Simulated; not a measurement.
**Relaxing chromium (simple cubic)**

All numbers below come from an electronic-structure code, DFT, RPBE, plane waves (420 eV) with PAW, scalar-relativistic. (PAW data from PBE, frozen cores regenerated.)

k-point mesh 12×12×12, Fermi-Dirac smearing 0.05 eV, starting moments 1.50, -1.50 μB. Cell and atoms relax.

Starting structure:

```
Cr
1.0
     0.00000    2.34843    2.34843
     2.34843    0.00000    2.34843
     2.34843    2.34843    0.00000
Cr
2
Direct
  0.00000 0.00000 0.00000
  0.50000 0.50000 0.50000
```

Question: The pressure at the start is 8.4 GPa. By how much does the volume change?

Answer: From 12.95 to 14.91 Å³ per atom, 15.1 %. The final cell has a = 2.461 Å.

Question: How much energy does the relaxation gain?

Answer: 38.0 meV per atom.

Path of the relaxation (the plane waves are chosen anew near the end, which can shift the energy a little):

```json
{"step": "0", "E − E(final) (meV/atom)": "38.02", "V (Å³/atom)": "12.952", "P (GPa)": "8.39", "max force (eV/Å)": "0.000"}
{"step": "1", "E − E(final) (meV/atom)": "20.99", "V (Å³/atom)": "13.353", "P (GPa)": "5.43", "max force (eV/Å)": "0.000"}
{"step": "2", "E − E(final) (meV/atom)": "5.19", "V (Å³/atom)": "14.155", "P (GPa)": "1.60", "max force (eV/Å)": "0.000"}
{"step": "3", "E − E(final) (meV/atom)": "2.23", "V (Å³/atom)": "14.723", "P (GPa)": "0.24", "max force (eV/Å)": "0.000"}
{"step": "4", "E − E(final) (meV/atom)": "2.30", "V (Å³/atom)": "14.880", "P (GPa)": "-0.23", "max force (eV/Å)": "0.000"}
{"step": "5", "E − E(final) (meV/atom)": "2.21", "V (Å³/atom)": "14.802", "P (GPa)": "0.01", "max force (eV/Å)": "0.000"}
{"step": "6", "E − E(final) (meV/atom)": "0.12", "V (Å³/atom)": "14.802", "P (GPa)": "0.32", "max force (eV/Å)": "0.000"}
{"step": "7", "E − E(final) (meV/atom)": "0.05", "V (Å³/atom)": "14.906", "P (GPa)": "0.05", "max force (eV/Å)": "0.000"}
{"step": "8", "E − E(final) (meV/atom)": "0.00", "V (Å³/atom)": "14.906", "P (GPa)": "0.04", "max force (eV/Å)": "0.000"}
```

Question: Which magnetic state does it end in?

Answer: antiferromagnetic, largest moment 2.35 μB in the atomic sphere; moments 2.35, -2.35 μB.

Timing: the RPBE relaxation behind this (2 atoms in its input) took 12 s of wall time on 2 threads (processor not recorded). The program was a development build.
